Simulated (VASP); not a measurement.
GeSe2: relaxation of cell and atoms with PBE

Crystal: GeSe2.

```xyz
3
Lattice="3.6306 0.0000 0.0000 -1.8153 3.1442 0.0000 0.0000 0.0000 6.7609" Properties=species:S:1:pos:R:3 pbc="T T T"
Ge    0.0000    0.0000    0.0000
Se    1.8153    1.0481    5.2401
Se    0.0000    2.0962    1.5207
```

The cell was built by a generator and needn't be a form met in nature.

```yaml
Program: VASP 6.6.1
Task: relaxation of cell and atoms
Functional: PBE
Potentials_or_basis: VASP PAW PBE potentials, release 64 (Ge_d, Se)
Cutoff: 520 eV
k_mesh: 11 × 11 × 6
Occupations: gaussian, width 0.1 eV
Spin: no spin polarisation
Further_INCAR_settings: ALGO = Normal; EDIFF = 1e-07; IBRION = 2; POTIM = 0.3; EDIFFG = -0.005; NSW = 60; ISIF = 3
```

The relaxed volume is 26.12 Å³/atom. The relaxed cell is a = 3.630 Å, b = 3.630 Å, c = 6.867 Å, α = 90.00°, β = 90.00°, γ = 120.00° and the space group after relaxing (to 0.05 Å) is P-3m1 (No. 164). The energy gained by relaxing is 0.1 meV/atom and the ionic steps are 18. The pressure after relaxing is 0.0 GPa. The largest force after relaxing is 0.003 eV/Å and the band gap on the k mesh is none (metal or under the smearing width).

Forces in eV/Å, atoms in the order of the input:
```
Ge   0.000  0.000  0.000
Se   0.000  0.000  0.003
Se   0.000  0.000 -0.003
```

Step by step:
```csv
step,energy change (eV),largest force (eV/Å),pressure (GPa),volume (Å³)
1,0.0000,0.0055,0.00,77.18
2,0.0000,0.0053,0.03,77.18
3,0.0000,0.0047,0.05,77.16
4,0.0000,0.0052,0.03,77.17
5,0.0000,0.0066,0.03,77.19
6,0.0000,0.0095,0.03,77.22
7,0.0000,0.0156,0.02,77.29
8,0.0000,0.0274,-0.02,77.43
9,0.0000,0.0219,-0.01,77.37
10,-0.0001,0.0216,-0.01,77.38
11,-0.0001,0.0206,0.00,77.43
12,-0.0001,0.0189,0.01,77.52
13,-0.0002,0.0151,0.01,77.70
14,-0.0002,0.0073,0.01,78.07
15,-0.0002,0.0096,0.03,78.80
16,-0.0002,0.0005,0.02,78.33
17,-0.0002,0.0012,0.03,78.30
18,-0.0002,0.0035,-0.01,78.36
```

Final structure:
```
CELL_PARAMETERS angstrom
3.62980 0.00000 0.00000
-1.81490 3.14350 0.00000
0.00000 0.00000 6.86744
ATOMIC_POSITIONS crystal
Ge 0.00000 0.00000 0.00000
Se 0.66667 0.33333 0.77853
Se 0.33333 0.66667 0.22147
```

Levels at points of the mesh, in eV from the Fermi level:
```csv
k point,band 10,band 11,band 12,band 13,band 14,band 15,band 16,band 17
"(0.00, 0.00, 0.00)",-0.59,-0.59,-0.18,-0.18,0.72,3.21,4.08,4.08
"(0.00, 0.00, 0.50)",-0.61,-0.61,-0.14,-0.14,1.59,3.09,4.01,4.01
```

Run time: 110 s on 4 MPI ranks on Intel(R) Xeon(R) 6975P-C (Granite Rapids), on a shared host, peak memory 0.29 GiB a rank.

Caveat: this functional lacks dispersion, which binds the layers, so the pressure and a relaxed spacing across them are unreliable.
